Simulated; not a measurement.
Al₃GaN₄ in the borrowed Mn3CdTe4 type (No. 160): a relaxation of cell and atoms in a PAW code (PBEsol). It starts from a guessed cell.

```yaml
crystal:
  lattice:
    - [1.55990122, 0.90060939, 10.10762533]
    - [-1.55990122, 0.90060939, 10.10762533]
    - [0.0, -1.80121877, 10.10762533]
  atoms:
    - { symbol: Al, position: [0.750304, 0.750304, 0.750304] }
    - { symbol: Al, position: [0.499981, 0.499981, 0.499981] }
    - { symbol: Al, position: [0.24892, 0.24892, 0.24892] }
    - { symbol: Ga, position: [0.000456, 0.000456, 0.000456] }
    - { symbol: "N", position: [0.064694, 0.064694, 0.064694] }
    - { symbol: "N", position: [0.81269, 0.81269, 0.81269] }
    - { symbol: "N", position: [0.562583, 0.562583, 0.562583] }
    - { symbol: "N", position: [0.310372, 0.310372, 0.310372] }
kpoints:
  mp_grid: { grid: [8, 8, 8] }
hamiltonian:
  xc: pbesol
scf:
  occupations: { method: fermi_dirac, width: 0.03 }
relax:
  f_tol: 0.01
  cell: {}
  max_steps: 120
output:
  write_density: true
  write_potential: true
  elf: true
  volumetric_format: npy
```

The trajectory has 8 recorded frames, each with fractional positions and then forces in eV/Å along x, y and z. Some frames, the last among them, repeat a geometry solved again on a basis re-selected at its cell; pressure is positive in compression.

Step 1: energy 0.0 meV/atom from step 1, largest force component 0.595 eV/Å, pressure +1.06 GPa; a = 10.267 Å, b = 10.267 Å, c = 10.267 Å, α = 17.48°, β = 17.48°, γ = 17.48°
```
Al 0.7503 0.7503 0.7503     0.000   0.000   0.375
Al 0.5000 0.5000 0.5000     0.000   0.000  -0.035
Al 0.2489 0.2489 0.2489     0.000   0.000  -0.044
Ga 0.0005 0.0005 0.0005     0.000   0.000  -0.405
N  0.0647 0.0647 0.0647     0.000   0.000  -0.313
N  0.8127 0.8127 0.8127     0.000   0.000   0.110
N  0.5626 0.5626 0.5626     0.000   0.000  -0.283
N  0.3104 0.3104 0.3104     0.000   0.000   0.595
```

Step 2: energy -2.0 meV/atom from step 1, largest force component 0.272 eV/Å, pressure +0.48 GPa; a = 10.332 Å, b = 10.332 Å, c = 10.332 Å, α = 17.34°, β = 17.34°, γ = 17.34°
```
Al 0.7507 0.7507 0.7507     0.000   0.000   0.057
Al 0.5001 0.5001 0.5001     0.000   0.000   0.002
Al 0.2492 0.2492 0.2492     0.000   0.000  -0.115
Ga 0.0002 0.0002 0.0002     0.000   0.000  -0.098
N  0.0642 0.0642 0.0642     0.000   0.000  -0.073
N  0.8128 0.8128 0.8128     0.000   0.000   0.052
N  0.5623 0.5623 0.5623     0.000   0.000  -0.095
N  0.3106 0.3106 0.3106     0.000   0.000   0.271
```

Task: Estimate where the relaxation ends.

Result:
Step 3: energy -2.2 meV/atom from step 1, largest force component 0.044 eV/Å, pressure +0.01 GPa; a = 10.335 Å, b = 10.335 Å, c = 10.335 Å, α = 17.35°, β = 17.35°, γ = 17.35°
```
Al 0.7508 0.7508 0.7508     0.000   0.000  -0.025
Al 0.5000 0.5000 0.5000     0.000   0.000  -0.004
Al 0.2491 0.2491 0.2491     0.000   0.000  -0.044
Ga 0.0001 0.0001 0.0001     0.000   0.000  -0.013
N  0.0641 0.0641 0.0641     0.000   0.000   0.016
N  0.8129 0.8129 0.8129     0.000   0.000   0.014
N  0.5621 0.5621 0.5621     0.000   0.000   0.014
N  0.3108 0.3108 0.3108     0.000   0.000   0.042
```

Step 4: energy -2.2 meV/atom from step 1, largest force component 0.012 eV/Å, pressure -0.01 GPa; a = 10.336 Å, b = 10.336 Å, c = 10.336 Å, α = 17.35°, β = 17.35°, γ = 17.35°
```
Al 0.7508 0.7508 0.7508     0.000   0.000  -0.008
Al 0.5000 0.5000 0.5000     0.000   0.000  -0.011
Al 0.2491 0.2491 0.2491     0.000   0.000  -0.007
Ga 0.0001 0.0001 0.0001     0.000   0.000  -0.012
N  0.0641 0.0641 0.0641     0.000   0.000   0.011
N  0.8129 0.8129 0.8129     0.000   0.000   0.009
N  0.5621 0.5621 0.5621     0.000   0.000   0.011
N  0.3109 0.3109 0.3109     0.000   0.000   0.008
```

Step 5: energy -2.2 meV/atom from step 1, largest force component 0.003 eV/Å, pressure 0.00 GPa; a = 10.336 Å, b = 10.336 Å, c = 10.336 Å, α = 17.35°, β = 17.35°, γ = 17.35°
```
Al 0.7508 0.7508 0.7508     0.000   0.000   0.000
Al 0.5000 0.5000 0.5000     0.000   0.000  -0.001
Al 0.2491 0.2491 0.2491     0.000   0.000  -0.002
Ga 0.0001 0.0001 0.0001     0.000   0.000  -0.001
N  0.0641 0.0641 0.0641     0.000   0.000   0.000
N  0.8129 0.8129 0.8129     0.000   0.000   0.001
N  0.5621 0.5621 0.5621     0.000   0.000   0.001
N  0.3109 0.3109 0.3109     0.000   0.000   0.003
```

Step 6: energy -2.4 meV/atom from step 1, largest force component 0.003 eV/Å, pressure +0.03 GPa; a = 10.336 Å, b = 10.336 Å, c = 10.336 Å, α = 17.35°, β = 17.35°, γ = 17.35°
```
Al 0.7508 0.7508 0.7508     0.000   0.000   0.000
Al 0.5000 0.5000 0.5000     0.000   0.000  -0.002
Al 0.2491 0.2491 0.2491     0.000   0.000  -0.002
Ga 0.0001 0.0001 0.0001     0.000   0.000  -0.001
N  0.0641 0.0641 0.0641     0.000   0.000   0.000
N  0.8129 0.8129 0.8129     0.000   0.000   0.001
N  0.5621 0.5621 0.5621     0.000   0.000   0.001
N  0.3109 0.3109 0.3109     0.000   0.000   0.003
```

Step 7: energy -2.4 meV/atom from step 1, largest force component 0.001 eV/Å, pressure 0.00 GPa; a = 10.337 Å, b = 10.337 Å, c = 10.337 Å, α = 17.34°, β = 17.34°, γ = 17.34°
```
Al 0.7508 0.7508 0.7508     0.000   0.000   0.001
Al 0.5000 0.5000 0.5000     0.000   0.000   0.001
Al 0.2491 0.2491 0.2491     0.000   0.000  -0.001
Ga 0.0001 0.0001 0.0001     0.000   0.000   0.000
N  0.0641 0.0641 0.0641     0.000   0.000   0.000
N  0.8129 0.8129 0.8129     0.000   0.000   0.000
N  0.5621 0.5621 0.5621     0.000   0.000   0.000
N  0.3109 0.3109 0.3109     0.000   0.000   0.000
```

Step 8: energy -2.4 meV/atom from step 1, largest force component 0.001 eV/Å, pressure 0.00 GPa; a = 10.337 Å, b = 10.337 Å, c = 10.337 Å, α = 17.34°, β = 17.34°, γ = 17.34°
```
Al 0.7508 0.7508 0.7508     0.000   0.000   0.001
Al 0.5000 0.5000 0.5000     0.000   0.000   0.001
Al 0.2491 0.2491 0.2491     0.000   0.000  -0.001
Ga 0.0001 0.0001 0.0001     0.000   0.000   0.000
N  0.0641 0.0641 0.0641     0.000   0.000   0.000
N  0.8129 0.8129 0.8129     0.000   0.000   0.000
N  0.5621 0.5621 0.5621     0.000   0.000   0.000
N  0.3109 0.3109 0.3109     0.000   0.000   0.000
```

In 6 steps the volume changed by +0.5 %; between the first SCF and the last, each on a basis chosen for its cell, the energy fell by 2.4 meV an atom. Final cell: space group R3m (No. 160), trigonal; conventional cell a = 3.117 Å, c = 30.538 Å, 10.71 Å³ an atom. Around Al lie 4 N at 1.90 Å; around Al lie 4 N at 1.90–1.91 Å; around Al lie 4 N at 1.89–1.90 Å; around Ga lie 4 N at 1.93–1.95 Å; around N lie 3 Al at 1.90 Å and 1 Ga at 1.95 Å; around N lie 4 Al at 1.90–1.91 Å; around N lie 4 Al at 1.90 Å; around N lie 1 Al at 1.89 Å and 3 Ga at 1.93 Å.

Command: `dft run input.yaml --threads 4 --pin off --max-ram 4608MiB --backend cpu --events-out ev --progress --plain --runs-dir out`.

Task: It ran on 4 threads of Intel(R) Xeon(R) Processor @ 2.50GHz (Skylake/Cascade Lake), with other jobs on the host. About how long did it take, and what peak of host memory did it reach?

Result: About 74 s, with a peak of 0.52 GiB.

No spin polarisation and no zero-point or thermal motion; the cell was built from a prototype and may be hypothetical.
